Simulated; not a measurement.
**Nb, omega (AlB2-type): geometry optimisation**

Theory: DFT, LDA (PW92), plane waves (420 eV) with PAW, scalar-relativistic. The PAW files were generated under PBE, with cores re-solved for the functional.

k-point mesh 8×8×11, Fermi-Dirac smearing 0.1 eV, no spin polarisation. Cell and atoms relax.

Starting structure:

```
Nb
1.0
     4.66588    0.00000    0.00000
    -2.33294    4.04077    0.00000
     0.00000    0.00000    2.86018
Nb
3
Direct
  0.00000 0.00000 0.00000
  0.33333 0.66667 0.50000
  0.66667 0.33333 0.50000
```

The pressure at the start is -4.6 GPa. By how much does the volume change?

From 17.98 to 17.46 Å³ per atom, -2.8 %. The final cell has a = 4.792 Å, c = 2.634 Å (c/a = 0.550).

How much energy does the relaxation gain?

114.6 meV per atom.

The run behind this (3 atoms in its input) took 7.6 s (wall time) on 2 threads (processor not recorded). The program was a development build.
